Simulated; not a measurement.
## Si started at a second open point in diamond Si, 65 atoms, charge 0

All numbers come from an electronic-structure code (PAW, plane waves, no spin–orbit coupling) at the single k point (¼, ¼, ¼) without its symmetry partners. The atoms were relaxed with PBEsol in a fixed cell; other functionals are single points on those atoms unless said otherwise. The valence top and gap of the host come from its small cell on a dense mesh, with the band extrema sought between the mesh points, lined up by the mean potential, PBEsol gap 0.46 eV, r²SCAN gap 0.76 eV.

Cell: a = 10.866 Å, b = 10.866 Å, c = 10.866 Å, α = 90.00°, β = 90.00°, γ = 90.00°.

Nearest atoms after relaxation, from the placed atom (for vacancies from the middle of the vacant sites): Si at 2.35 Å, Si at 2.36 Å, Si at 2.36 Å, Si at 2.36 Å, Si at 2.36 Å, Si at 2.36 Å, Si at 3.45 Å, Si at 3.47 Å.

Chemical potentials μ are those of reference phases of the elements at zero temperature by the same functional (the usual solids, diamond for C, grey Sn, and the molecules H2, N2, O2, F2, Cl2, Br2 and S8).

| functional | E(defect) − E(host) − Σ nμ + q·E_VBM (eV) | monopole (eV) | alignment (eV) | formation energy at E_F = VBM (eV) | moment (μB) | wall time, shared host |
| --- | --- | --- | --- | --- | --- | --- |
| PBEsol | 3.40 | 0.00 | 0.00 | 3.40 | 0.0 | 9.2 s on NVIDIA GB300 (relaxation) |

Task: Estimate the formation energy and moment that r²SCAN gives on these atoms.

Result: 4.22 eV at E_F = VBM, moment 0.0 μB.

r²SCAN one-electron levels near the gap (the ten most localised at most), from the host's valence top:

```csv
level (eV),spin,filling,atoms sharing it,element of the atom with most weight
-0.03,up,1.00,23.0,spread
-0.03,down,1.00,23.0,spread
0.42,up,1.00,8.2,Si
0.42,down,1.00,8.2,Si
1.05,up,0.00,62.0,spread
1.05,up,0.00,62.0,spread
1.05,down,0.00,62.0,spread
1.05,down,0.00,62.0,spread
```

One k point and a cell of this size can leave errors of several tenths of an eV in such numbers.

The six nearly equal contacts at 2.35-2.36 Å, followed by a jump to 3.45 Å, suggest that the added atom sits at or near the hexagonal interstitial site. These contacts are about as long as a normal Si–Si bond, but an atom with four valence electrons can't form a full two-electron bond along each of them. The bonding is therefore probably multicentre and electron-deficient, which, together with the strain on the surrounding lattice, accounts for the high formation energy. r²SCAN raises the cost from 3.40 to 4.22 eV, possibly because it favours the directional bonds of the tetrahedral host more strongly over such crowded bonding.

The level at 0.42 eV lies near the middle of the r²SCAN gap and is shared by several atoms, as expected for a defect orbital spread over the interstitial and its neighbours. Its double filling fits the zero moment and makes donor behaviour conceivable, though no ionised state was computed. Nor does the result establish this as the ground-state interstitial, since the split dumbbell is a well-known close competitor.
